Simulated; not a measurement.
A crystal relaxed with r2SCAN+rVV10 in a plane-wave code has space group R-3m:H (No. 166) and a = 4.026 Å, c = 28.991 Å.

```csv
atom,site,x,y,z
Sb,6c,0.6667,0.3333,0.7313
Xx,6c,0.3333,0.6667,0.8820
Xx,3a,0.0000,0.0000,0.0000
```

With r2SCAN the gap is 0.17 eV and direct, at Γ. The HSE06 gap is direct at Γ: 0.30 eV. Meshes: r2SCAN 8×8×8, HSE06 4×4×4.

Question: Which element is Xx?
A. S
B. O
C. Te
D. Se

Answer: D. Xx is Se: Sb₂Se₃ in the tetradymite structure. Sb has 6 Se at 2.79–2.99 Å; Se has 3 Sb at 2.79 Å; Se has 6 Sb at 2.99 Å.

Simulation only: spin-unpolarised, and no claim that this is the phase found in nature.

No spin-orbit coupling is included; it can move band edges with weight on the heavy atoms by tenths of an eV.

Cost: 7 timed runs behind this needed 8.3 s to 1.7 min of wall time each (median 41 s), on 2 threads of AMD EPYC 7R13 (Zen 3), plus one NVIDIA H100 GPU for 2 of the runs. Shared hosts; development build.
